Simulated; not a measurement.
A substitution in LuTe

All numbers are results of PBE, scalar-relativistic (spin polarisation where moments were expected) in a plane-wave PAW code at 420 eV, Gaussian smearing of 0.05 eV, not measurements.

LuTe was relaxed to zero pressure in the zincblende structure, built from a prototype.

Symmetry: F-43m, No. 216, cubic system. The conventional cell has a = 6.727 Å, b = 6.727 Å, c = 6.727 Å, α = 90.00°, β = 90.00°, γ = 90.00°. Lu (site symmetry -43m) is surrounded by 4 Te at 2.91 Å. Te (site symmetry -43m) has 4 Lu at 2.91 Å as nearest neighbours. Neighbours are those within 15 % of a site's shortest distance, so a longer bond may be listed from one end only.

Results for LuTe: a (Å) 6.727, V (Å³/atom) 38.05, shortest unlike bond (Å) 2.91, gap (eV) metal, B0 (GPa) 41, E_f (eV/atom) -0.68.

Task: All Lu is replaced by Cd and the cell relaxed again in the same space group. What comes out?

Result: CdTe: a (Å) 6.618, V (Å³/atom) 36.24, shortest unlike bond (Å) 2.87, gap (eV) 0.59, B0 (GPa) 35, E_f (eV/atom) -0.46.

The volume changes by −4.8 %, or −1.6 % in mean length, and the shortest unlike bond by -0.04 Å. The bulk modulus goes from 41.4 to 35.1 GPa. The formation energy moves by 0.22 eV/atom, so LuTe is the more strongly bound against its own elements. The anions take 2 electrons per metal atom. Cd has exactly as many valence electrons and a gap opens; Lu has 3, and the spare electrons fill part of the metal's band, so it is a metal.

Whether LuTe forms in this structure isn't claimed. Spin–orbit coupling is left out, which matters for the heaviest elements here. Gaps are (generalised) Kohn–Sham gaps. E_f is the formation energy from the elements run alike, at 0 K, without zero-point energy or dispersion between the molecules, chains or layers of the solid elements; it is good to about 0.01 eV/atom as a calculation.

All runs used the PAW datasets of the set soft_2.

Cost: 16 of the runs behind this (PBE single point; inputs of 2 atoms) took 3.5 to 34 s of wall time each (median 6.1 s), on 2 threads of Arm Neoverse V2. Launch command: `dft run input.yaml --threads 2 --pin off --max-ram 2662MiB --backend cpu --events-out ev --progress --plain --runs-dir out`. The hosts were shared, so the times are rough. The program was a development build.
